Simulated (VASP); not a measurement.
Wanted: the native input for a VASP 6.6.1 run.

```yaml
Task: single point
Functional: r2SCAN
Dispersion: D3(BJ)
Potentials_or_basis: VASP PAW PBE potentials, release 64 (Se, Sn_d)
Cutoff: 520 eV
k_mesh: 10 × 10 × 10
Occupations: gaussian, width 0.05 eV
Spin: no spin polarisation
Dipole_correction: no
Further_INCAR_settings: ALGO = Normal; EDIFF = 1e-07; NBANDS = 17
```

The system is SnSe.

```
Se Sn
1.0
     3.25732    0.00000    0.00000
     0.00000    3.25732    0.00000
     0.00000    0.00000    3.25732
Se Sn
1 1
Direct
  0.00000 0.00000 0.00000
  0.50000 0.50000 0.50000
```

The cell was built by a generator and needn't be a form met in nature.

One way to write it, as run:

POSCAR

```
SnSe
1.0
    3.2573225564      0.0000000000      0.0000000000
    0.0000000000      3.2573225564      0.0000000000
    0.0000000000      0.0000000000      3.2573225564
Se Sn
1 1
Direct
    0.0000000000      0.0000000000      0.0000000000
    0.5000000000      0.5000000000      0.5000000000
```

INCAR.step1

```
SYSTEM = SnSe
PREC = Accurate
ENCUT = 520
ISMEAR = 0
SIGMA = 0.05
LREAL = .False.
LASPH = .True.
NELM = 60
NBANDS = 17
GGA = PE
ALGO = Normal
EDIFF = 1E-4
LWAVE = .True.
LCHARG = .False.
```

INCAR.step2

```
SYSTEM = SnSe
PREC = Accurate
ENCUT = 520
EDIFF = 1E-7
ISMEAR = 0
SIGMA = 0.05
LREAL = .False.
LASPH = .True.
NELM = 60
ALGO = Normal
ISIF = 2
LWAVE = .False.
LCHARG = .False.
METAGGA = R2SCAN
LMIXTAU = .True.
IVDW = 12
VDW_S6 = 1.0
VDW_S8 = 0.78981345
VDW_A1 = 0.49484001
VDW_A2 = 5.73083694
NBANDS = 17
ISTART = 1
```

KPOINTS

```
Automatic mesh
0
Gamma
  10 10 10
  0 0 0
```

Potentials or basis: VASP PAW PBE potentials, release 64 (Se, Sn_d).

Command:

```console
$ cat potpaw_PBE.64/Se/POTCAR potpaw_PBE.64/Sn_d/POTCAR > POTCAR
$ cp INCAR.step1 INCAR
$ mpirun -np 1 vasp_std > vasp.out
$ cp INCAR.step2 INCAR
$ mpirun -np 1 vasp_std > vasp.out
```

Results of the run:

```
Pressure                   : 37.5 GPa
Band gap on the k mesh     : none (metal or under the smearing width)
Dispersion energy per atom : -0.265 eV
```

Caveat: the pressure on the cell as given is tens of GPa; the PAW data sets were made with another functional, which shifts forces and pressure a little; pairwise dispersion overbinds metals, which lowers pressure and volume.

Run time: 53 s on 1 thread of Intel(R) Xeon(R) Platinum 8559C (Emerald Rapids), with other jobs on the host, peak memory 0.16 GiB.
